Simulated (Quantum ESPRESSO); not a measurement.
Crystal: ReSe2.

```
Re Se
1.0
     3.72076    0.00000    0.00000
    -1.86038    3.22227    0.00000
     0.00000    0.00000    6.00236
Re Se
1 2
Direct
  0.00000 0.00000 0.00000
  0.33333 0.66667 0.25200
  0.66667 0.33333 0.74800
```

The cell comes from a database or a generator and needn't be the stable form of this composition.

Base run:

```yaml
Program: Quantum ESPRESSO 7.5
Functional: PBEsol
Potentials_or_basis: SPMS 1.0 PBE
Cutoff: 952 eV
Density_cutoff: 3810 eV
k_mesh: 6 × 6 × 3
Occupations: gaussian, width 0.05 eV
Spin: collinear spin, ferromagnetic start
Starting_moments: "[3.0, 0.0, 0.0] μB"
Hubbard_terms: Re d U = 5 eV
```

Its results: band gap on the k mesh 0.96 eV, indirect (least direct gap 1.35 eV); pressure -3.5 GPa; net moment 3.00 μB per cell; site moments Re +2.38; Se -0.05 μB; largest force 0.807 eV/Å.

Question: After a change of settings the same cell gave: band gap on the k mesh 1.08 eV, indirect (least direct gap 1.44 eV); pressure 0.6 GPa; net moment 3.00 μB per cell; site moments Re +2.40; Se -0.06 μB; largest force 0.516 eV/Å. Which change was it?
A. functional from PBEsol to LDA
B. functional from PBEsol to PBE
C. functional from PBEsol to revPBE
D. functional from PBEsol to RPBE

Answer: B.

PBE binds less tightly than PBEsol, so the same cell stands under more pressure.

Caveats: spin-orbit coupling is left out, which moves the levels of the heavy elements; an odd mesh through Γ misses points on the zone boundary, where band edges often lie; this functional lacks dispersion, which binds the layers, so the pressure and a relaxed spacing across them are unreliable; the potentials were made for another functional, which shifts forces and pressure (some runs).

Time and hardware: 6 timed runs behind this (inputs of 3 atoms) needed 40 to 43 s of wall time each (median 41 s), on 2 MPI ranks of Arm Neoverse V2. Of these: PBE+U single point, 40 s; RPBE+U single point, 40 s; revPBE+U single point, 41 s; LDA+U single point, 42 s; PBEsol+U single point, 43 s. Launch command: `OMP_NUM_THREADS=1 mpirun -n 2 pw.x -nk 2 -in pw.in > pw.out`. The times give a sense of scale, and aren't a controlled comparison. The hosts were shared with other jobs, which can slow a run.
